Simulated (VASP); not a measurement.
Wanted: the native input for a VASP 6.6.1 run.

| Property | Result |
| --- | --- |
| Task | relaxation of the atoms |
| Functional | PBE |
| Dispersion | D3(BJ) |
| Potentials or basis | VASP PAW PBE potentials, release 64 (Ba_sv, S) |
| Cutoff | 520 eV |
| k mesh | 6 × 4 × 1 |
| Occupations | gaussian, width 0.03 eV |
| Spin | no spin polarisation |
| Dipole correction | yes |
| Further INCAR settings | ALGO = Fast; EDIFF = 1e-07; IBRION = 2; EDIFFG = -0.01; NSW = 90 |

The structure of BaS lies in POSCAR:

```
BaS
1.0
    4.5175920900      0.0000000000      0.0000000000
    0.0000000000      6.3888400000      0.0000000000
    0.0000000000      0.0000000000     29.8115264900
Ba S
8 8
Direct
    0.0000000000      0.0000000000      0.2348085100
    0.5000000000      0.5000000000      0.3105765400
    0.0000000000      0.0000000000      0.3863479400
    0.5000000000      0.5000000000      0.4621159800
    0.0000000000      0.0000000000      0.5378840200
    0.5000000000      0.5000000000      0.6136554200
    0.0000000000      0.0000000000      0.6894234600
    0.5000000000      0.5000000000      0.7651914900
    0.0000000000      0.5000000000      0.2348085100
    0.5000000000      0.0000000000      0.3105765400
    0.0000000000      0.5000000000      0.3863479400
    0.5000000000      0.0000000000      0.4621159800
    0.0000000000      0.5000000000      0.5378840200
    0.5000000000      0.0000000000      0.6136554200
    0.0000000000      0.5000000000      0.6894234600
    0.5000000000      0.0000000000      0.7651914900
```

The cell was built by a generator and needn't be a form met in nature.

The input as run:

INCAR

```
  PREC = Accurate
  ENCUT = 520
  EDIFF = 1E-7
  ISMEAR = 0
  SIGMA = 0.03
  LREAL = F
  LASPH = T
  NELM = 120
  ALGO = Fast
  ISIF = 2
  LWAVE = F
  LCHARG = F
  LDIPOL = T
  IDIPOL = 3
  DIPOL = 0.5 0.5 0.500
  GGA = PE
  IVDW = 12
  IBRION = 2
  NSW = 90
  EDIFFG = -0.01
```

KPOINTS

```
regular mesh
0
Gamma
  6 4 1
```

Potentials or basis: VASP PAW PBE potentials, release 64 (Ba_sv, S).

Launch:

```sh
$ cat potpaw_PBE.64/Ba_sv/POTCAR potpaw_PBE.64/S/POTCAR > POTCAR
$ mpirun -np 1 vasp_std > vasp.out
```

Results of the run:

| Property | Result |
| --- | --- |
| Energy gained by relaxing | 11.7 meV/atom |
| Ionic steps | 14 |
| Largest force after relaxing | 0.006 eV/Å |
| Band gap on the k mesh | 1.74 eV, indirect (least direct gap 1.79 eV) |
| Dispersion energy per atom | -0.237 eV |

Caveat: spin-orbit coupling is left out, which moves the levels of the heavy elements.

It took 3 h on 1 thread of Intel(R) Xeon(R) 6975P-C (Granite Rapids), on a shared host, peak memory 1.2 GiB.
